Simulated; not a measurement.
Method: DFT PBE, scalar-relativistic, plane waves, PAW. All cells share a 420 eV cutoff and Γ-centred k meshes spaced at most about 0.3 Å⁻¹ (about 0.25 or finer for metals, 2π included). No spin polarisation.

These are static total energies at zero pressure.

Compare these two cells of RuW2, each relaxed at this level.

A.

```cif
data_structure
_symmetry_space_group_name_H-M 'P-3m1'
_symmetry_Int_Tables_number 164
_cell_length_a 4.4198
_cell_length_b 4.4198
_cell_length_c 2.7535
_cell_angle_alpha 90.000
_cell_angle_beta 90.000
_cell_angle_gamma 120.000
_cell_volume 46.58
loop_
_atom_site_label
_atom_site_type_symbol
_atom_site_symmetry_multiplicity
_atom_site_Wyckoff_symbol
_atom_site_fract_x
_atom_site_fract_y
_atom_site_fract_z
_atom_site_occupancy
Ru1 Ru 1 a 0.00000 0.00000 0.00000 1
W1 W 2 d 0.66667 0.33333 0.64652 1
```

B.

```cif
data_structure
_symmetry_space_group_name_H-M 'P-3m1'
_symmetry_Int_Tables_number 164
_cell_length_a 2.7783
_cell_length_b 2.7783
_cell_length_c 6.9637
_cell_angle_alpha 90.000
_cell_angle_beta 90.000
_cell_angle_gamma 120.000
_cell_volume 46.55
loop_
_atom_site_label
_atom_site_type_symbol
_atom_site_symmetry_multiplicity
_atom_site_Wyckoff_symbol
_atom_site_fract_x
_atom_site_fract_y
_atom_site_fract_z
_atom_site_occupancy
Ru1 Ru 1 a 0.00000 0.00000 0.00000 1
W1 W 2 d 0.66667 0.33333 0.32202 1
```

**Question.** Which form is favoured at zero pressure, and by what margin per atom?

**Answer.** B is lower, by 26 meV/atom. A has Ru and W ordered on bcc sites, space group P-3m1 (No. 164), 15.5 Å³/atom and no gap on its mesh; B has Ru and W ordered on fcc sites, space group P-3m1 (No. 164), 15.5 Å³/atom and no gap. Counting all near atoms (those within 1.25 times the shortest distance at each site; a plus sign parts nearer from farther groups), A has Ru 8+6, W 8+6 and B has Ru 12, W 12. Even the lower one lies +0.22 eV/atom against the reference forms of the elements (uncorrected), so neither is stable at this level. Both come from invented guesses. The lowest form computed isn't among them: it has space group P4/nmm (No. 129), 15.7 Å³/atom and lies 95 meV/atom below the best shown.

For metals, differences of a few meV/atom aren't resolved. These runs have no spin–orbit coupling, which can matter for W. Cells relaxed within their symmetry can be saddle points. Some candidate types were left out of the draw beforehand, so a known form may be missing.
